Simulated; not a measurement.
AlB2-type AcSi₂

Computed with an electronic-structure code (plane waves, PAW, 600 eV cutoff): PBE, scalar-relativistic, no spin polarisation, 10×10×8 k-mesh, Gaussian smearing of 0.05 eV. The datasets are the program's generated set soft_2.

```
Ac Si
1.0
     4.21904    0.00000    0.00000
    -2.10952    3.65379    0.00000
     0.00000    0.00000    4.61132
Ac Si
1 2
Direct
  0.00000 0.00000 0.00000
  0.33333 0.66667 0.50000
  0.66667 0.33333 0.50000
```

This is a trial structure made by placing the elements on a prototype's sites, so it needn't be the stable form.

The geometry was relaxed with PBE and stays fixed; the gap of the first row includes a band path, the others are on their meshes. A negative pressure means that the level wants a smaller cell.

| level | k-mesh | gap (eV) | P (GPa) | f electrons (Löwdin) | rough cost (core-min) |
| --- | --- | --- | --- | --- | --- |
| PBE | 10×10×8 | metal | 0.0 | 0.50 | – |

Problem. One more run on this cell gave a gap of zero (metallic), a pressure of -3.8 GPa. Which level was it?
A. PBEsol (10×10×8)
B. r²SCAN (10×10×8)
C. LDA (10×10×8)
D. PBE with spin–orbit coupling (10×10×8)

Solution. C.

Problem. One more run on this cell gave a gap of zero (metallic), a pressure of -2.5 GPa. Which level was it?
A. LDA (10×10×8)
B. r²SCAN (10×10×8)
C. PBE with spin–orbit coupling (10×10×8)
D. PBEsol (10×10×8)

Solution. D.

The levels offered and not asked for:
```json
{"level": "PBE with spin–orbit coupling", "k-mesh": "10×10×8", "gap (eV)": "metal", "P (GPa)": "-0.2", "f electrons (Löwdin)": "0.47", "rough cost (core-min)": "2.4"}
{"level": "r²SCAN", "k-mesh": "10×10×8", "gap (eV)": "metal", "P (GPa)": "0.1", "f electrons (Löwdin)": "0.50", "rough cost (core-min)": "0.8"}
```

**Reading the ladder.**

To first order a pressure P at this geometry moves the equilibrium volume by ΔV/V ≈ P/B0, with B0 = 69 GPa from PBE's equation of state: PBEsol −2.50/68.7 = −3.6 %, about 22.8 Å³/atom; LDA −3.83/68.7 = −5.6 %, about 22.4 Å³/atom (from 23.70). These are estimates, not relaxations.

The pressures rise from LDA over PBEsol to PBE. The gradient terms favour an uneven density and so weaken the binding; PBEsol's are smaller than PBE's, and LDA has none.

The cell is a metal with an odd number of electrons, and spin polarisation wasn't tried.

Pressures are a third of the stress tensor's trace; costs are rough, on shared cores.

Hardware used for the timed runs behind this: 2 threads of Intel Xeon 6975P-C (Granite Rapids). The hosts were shared with other jobs. The program was a development build.
